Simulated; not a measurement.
All numbers below come from DFT PBE, scalar-relativistic, plane waves, PAW. All cells share a 420 eV cutoff and Γ-centred k meshes spaced about 0.3 Å⁻¹ or finer (0.25 for metals, 2π included). No spin polarisation.

Temperature and zero-point effects are left out.

Two relaxed structures of PC:

1.

```yaml
crystal:
  lattice:
    - [2.93163, 0.00000, 0.00000]
    - [-1.46581, 2.53886, 0.00000]
    - [0.00000, 0.00000, 15.35747]
  atoms:
    - { symbol: P, position: [0.00000, 0.00000, 0.17439] }
    - { symbol: P, position: [0.00000, 0.00000, 0.67439] }
    - { symbol: P, position: [0.00000, 0.00000, 0.32561] }
    - { symbol: P, position: [0.00000, 0.00000, 0.82561] }
    - { symbol: C, position: [0.66667, 0.33333, 0.14106] }
    - { symbol: C, position: [0.33333, 0.66667, 0.64106] }
    - { symbol: C, position: [0.66667, 0.33333, 0.35894] }
    - { symbol: C, position: [0.33333, 0.66667, 0.85894] }
```

2.

```yaml
crystal:
  lattice:
    - [7.34159, 0.00000, 0.00000]
    - [0.00000, 2.89358, 0.00000]
    - [0.00000, 0.00000, 5.01498]
  atoms:
    - { symbol: P, position: [0.32651, 0.25000, 0.58313] }
    - { symbol: P, position: [0.67349, 0.75000, 0.41687] }
    - { symbol: P, position: [0.82651, 0.25000, 0.91687] }
    - { symbol: P, position: [0.17349, 0.75000, 0.08313] }
    - { symbol: C, position: [0.72656, 0.25000, 0.23752] }
    - { symbol: C, position: [0.27344, 0.75000, 0.76248] }
    - { symbol: C, position: [0.22656, 0.25000, 0.26248] }
    - { symbol: C, position: [0.77344, 0.75000, 0.73752] }
```

Problem. Which form is favoured at zero pressure, and by what margin per atom?

Solution. Cell 1 is lower, by 61 meV/atom. Cell 1 has space group P6_3/mmc (No. 194), 14.3 Å³/atom and a gap of 0.12 eV on its mesh; cell 2 has space group Pnma (No. 62), 13.3 Å³/atom and no gap. Cell 1 holds P–P pairs (shortest 2.32 Å); in cell 2 the shortest P–P distance is 2.89 Å. Even the lower one lies +0.56 eV/atom against the reference forms of the elements (uncorrected), so neither is stable at this level. In cell 1, around P lie 3 C at 1.77 Å and 1 P at 2.32 Å; C has 3 P at 1.77 Å. In cell 2, P is surrounded by 3 C at 1.75–1.77 Å; around C lie 3 P at 1.75–1.77 Å. Both come from trial cells of a structure search, whose lowest cell (Pnnm, 12.1 Å³/atom) lies 133 meV/atom below the lower of the two.

No dispersion correction is applied, so the spacing and binding between layers, chains or molecules are poorly described (P6_3/mmc, Pnma), and this can change margins and order among such cells. Kohn–Sham gaps at this level usually fall short of measured ones. Trial moments fell under 0.15 μB along the way in Pnma; another start might hold them. Small gaps are read on the mesh alone, and bands can cross between its points. With atoms moved at random, cell 2 (by 194 meV/atom) fell into a lower structure. Cell 1 had no clear such test and can be a saddle point. Some types were kept out of the candidates beforehand, so the set may lack a known form.

Wall-clock times with 8 atoms in the input, where recorded: PBE single point (2 runs), 16 to 17 s each; PBE cell relaxation (3 runs), 31 s to 1.7 min each. They ran on one thread of Intel Xeon Platinum 8488C (Sapphire Rapids). Launch command: `dft run input.yaml --threads 1 --pin off --max-ram 2560MiB --backend cpu --events-out ev --progress --plain --runs-dir out`. This isn't a like-for-like benchmark. The hosts were shared with other jobs. The program was a development build.
